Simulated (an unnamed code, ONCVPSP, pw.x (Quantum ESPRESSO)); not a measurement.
oxygen (O): does the ONCV potential hold in the solid?

ONCVPSP 4.0.1 input, shortened (lines: element, Z, core and valence counts, functional; n l f; lmax; l rc ep ncon nbas qcut; lloc lpopt rc5 dvloc0; l nproj debl; icmod fcfact rcfact), PBE, scalar-relativistic:

```
  O 8.00    1    2        4      upf
    1    0    2.00
    2    0    1.75
    2    1    4.25
    2
    0    0.75    0.00    4    8   10.10
    1    1.40    0.00    3    6    8.30
    2    1.30    0.42    4    8    6.30
    4    5    0.50    0.00
    0    1    3.50
    1    2    2.90
    2    2    1.30
    0    0.00    0.00
```

Atomic tests: cutoffs needed: 42 Ha and 55 Ha (the cutoffs (Ha) at which the residual kinetic energy of the hardest occupied pseudo-wave falls to 1 and 0.1 mHa per electron); ghost test: no bound ghost flagged; GHOST(+) flagged for d at 163.3 eV; largest excitation error: +999 meV (all-electron minus pseudo) for 2s2 2p1, out of 4 test configurations.

Crystal test: bcc O in pw.x 7.5, no spin, 18³ k-points, Fermi–Dirac smearing 0.01 Ry, cutoffs 130/520 Ry. The reference is all-electron LAPW (unnamed code) with the same functional, mesh and smearing; V0 and B0 come from Birch–Murnaghan fits to the pressures at five volumes. Errors are pseudo minus all-electron; Δ is the rms difference of the E(V) curves that follow from these fits, minima aligned, over ±6 % about the mean V0. Mesh and smearing are coarse, so the numbers serve the comparison and aren't converged zero-temperature values; the lattice is a test structure that the element need not adopt. Spin polarisation is left out.

```tsv
V (Å³/atom)	P all-electron (GPa)	P pseudo (GPa)
7.368	10.01	9.64
7.562	5.27	4.91
7.756	1.16	0.83
7.950	-2.41	-2.72
8.144	-5.50	-5.80
```

All-electron: a0 = 2.500 Å (V0 = 7.82 Å³/atom), B0 = 147.5 GPa.

Pseudopotential: mean pressure error (GPa): -0.33; a0 (Å): 2.499; a0 error (%): -0.07; B0 error (%): +0.5; Δ (meV/atom): 0.6.

Problem. At the middle volume, how do free energy and pressure move when the wave cutoff is lowered (ecutrho kept at four times it)?

Solution.

```json
{"cutoff (Ry)": "58", "shift of F (meV/atom)": "+562.8", "shift of P (GPa)": "-38.19"}
{"cutoff (Ry)": "78", "shift of F (meV/atom)": "+98.7", "shift of P (GPa)": "-9.95"}
{"cutoff (Ry)": "104", "shift of F (meV/atom)": "+4.7", "shift of P (GPa)": "-0.87"}
```

Input at the middle volume:

```
&control
  calculation='scf', prefix='x', pseudo_dir='./', outdir='./tmp', tstress=.true., disk_io='none'
/
&system
  ibrav=0, nat=1, ntyp=1, ecutwfc=130, ecutrho=520, nbnd=10,
  occupations='smearing', smearing='fd', degauss=0.01
/
&electrons
  conv_thr=1e-09, mixing_beta=0.4, electron_maxstep=70
/
ATOMIC_SPECIES
O 1.0 O.UPF
CELL_PARAMETERS angstrom
  -1.24697937 1.24697937 1.24697937
  1.24697937 -1.24697937 1.24697937
  1.24697937 1.24697937 -1.24697937
ATOMIC_POSITIONS crystal
O 0.0000 0.0000 0.0000
K_POINTS automatic
18 18 18 0 0 0
```

```bash
pw.x < O.scf.in > O.scf.out
```

Lines of the output:

```
Message from routine setup:
     using ibrav=0 with symmetry is DISCOURAGED, use correct ibrav instead
     lattice parameter (alat)  =       4.0815  a.u.
     unit-cell volume          =      52.3401 (a.u.)^3
     number of electrons       =         6.00
     number of Kohn-Sham states=           10
     kinetic-energy cutoff     =     130.0000  Ry
     charge density cutoff     =     520.0000  Ry
     scf convergence threshold =      1.0E-09
     Exchange-correlation= PBE
     number of k points=   195  Fermi-Dirac smearing, width (Ry)=  0.0100
     iteration #  1     ecut=   130.00 Ry     beta= 0.40
     total energy              =     -31.45632956 Ry
     estimated scf accuracy    <       0.00022599 Ry
     iteration #  2     ecut=   130.00 Ry     beta= 0.40
     total energy              =     -31.45640708 Ry
     estimated scf accuracy    <       0.00008223 Ry
     iteration #  3     ecut=   130.00 Ry     beta= 0.40
     total energy              =     -31.45641377 Ry
     estimated scf accuracy    <       0.00000158 Ry
     iteration #  4     ecut=   130.00 Ry     beta= 0.40
     total energy              =     -31.45641415 Ry
     estimated scf accuracy    <          8.1E-09 Ry
     iteration #  5     ecut=   130.00 Ry     beta= 0.40
     total energy              =     -31.45641417 Ry
     estimated scf accuracy    <          1.2E-09 Ry
     iteration #  6     ecut=   130.00 Ry     beta= 0.40
     the Fermi energy is     5.4928 ev
!    total energy              =     -31.45641417 Ry
     estimated scf accuracy    <          3.7E-12 Ry
     smearing contrib. (-TS)   =      -0.00411498 Ry
     The total energy is F=E-TS. E is the sum of the following terms:
     one-electron contribution =      -1.69772211 Ry
     hartree contribution      =       4.65678617 Ry
     xc contribution           =      -6.61267615 Ry
     ewald contribution        =     -27.79868709 Ry
     convergence has been achieved in   6 iterations
          total   stress  (Ry/bohr**3)                   (kbar)     P=        8.30
     Message from routine punch:
     Nothing written, as per user request (disk_io='none')
```

The run at the middle volume (195 k-points, 6 iterations) took about 51 s on one core of a shared host (Intel(R) Xeon(R) Processor @ 2.60GHz, 24 threads, 31 GiB, load 14).
